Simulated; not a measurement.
The calculation used DFT PBE, scalar-relativistic, plane waves, PAW. Settings: cutoff 420 eV, Γ-centred meshes spaced at most about 0.3 Å⁻¹ (2π included), Gaussian smearing. No spin polarisation.

Temperature and zero-point effects are left out.

Compare these two cells of Al5InN6, each relaxed at this level.

A.

```xyz
12
Lattice="2.9870 0.0000 0.0000 0.0000 2.9870 0.0000 0.0000 0.0000 12.6168" Properties=species:S:1:pos:R:3 pbc="T T T"
Al    0.0000    0.0000   10.2803
Al    0.0000    0.0000    2.3366
Al    1.4935    1.4935    4.3304
Al    0.0000    0.0000    6.3084
Al    1.4935    1.4935    8.2864
In    1.4935    1.4935    0.0000
N     0.0000    0.0000    0.0000
N     1.4935    1.4935    2.3473
N     0.0000    0.0000    4.3252
N     1.4935    1.4935    6.3084
N     0.0000    0.0000    8.2916
N     1.4935    1.4935   10.2695
```

B.

```xyz
12
Lattice="3.1848 0.0000 0.0000 0.0000 3.1848 0.0000 0.0000 0.0000 13.5460" Properties=species:S:1:pos:R:3 pbc="T T T"
Al    0.0000    0.0000   11.4010
Al    1.5924    1.5924    0.0000
Al    0.0000    0.0000    2.1450
Al    1.5924    1.5924    4.2929
Al    1.5924    1.5924    9.2531
In    0.0000    0.0000    6.7730
N     1.5924    0.0000    1.0725
N     0.0000    1.5924    3.2179
N     1.5924    0.0000    5.3398
N     0.0000    1.5924    8.2061
N     1.5924    0.0000   10.3281
N     0.0000    1.5924   12.4735
```

Question: Which form is favoured at zero pressure, and by what margin per atom?

Answer: B is lower, by 260 meV/atom. A has Al and In ordered on rock salt sites, space group P4/mmm (No. 123), 9.4 Å³/atom and a gap of 2.15 eV on its mesh; B has Al and In ordered on zinc blende sites, space group P-4m2 (No. 115), 11.4 Å³/atom and a gap of 2.18 eV. Counting N atoms around Al and In (those within 1.25 times the shortest such distance or 1.15 times the sum of covalent radii; a plus sign parts nearer from farther groups; a slash parts the counts of unlike sites), A has Al 5+1/6, In 4+2 and B has Al 4, In 4. The lower one is the more open, so pressure narrows the difference. In A, Al on a site of symmetry 4mm is surrounded by 1 N at 1.99 Å, 4 N at 2.11 Å and 1 N at 2.34 Å; In is surrounded by 4 N at 2.11 Å and 2 N at 2.35 Å; around N on a site of symmetry 4/mmm lie 4 In at 2.11 Å and 2 Al at 2.34 Å; 5 more sites not described. In B, Al on a site of symmetry 2mm is surrounded by 4 N at 1.92 Å; around In lie 4 N at 2.14 Å; N on its first site is surrounded by 4 Al at 1.92 Å; 4 more sites not described. Both come from invented guesses.

Kohn–Sham gaps at this level usually fall short of measured ones. Cells relaxed within their symmetry can be saddle points.
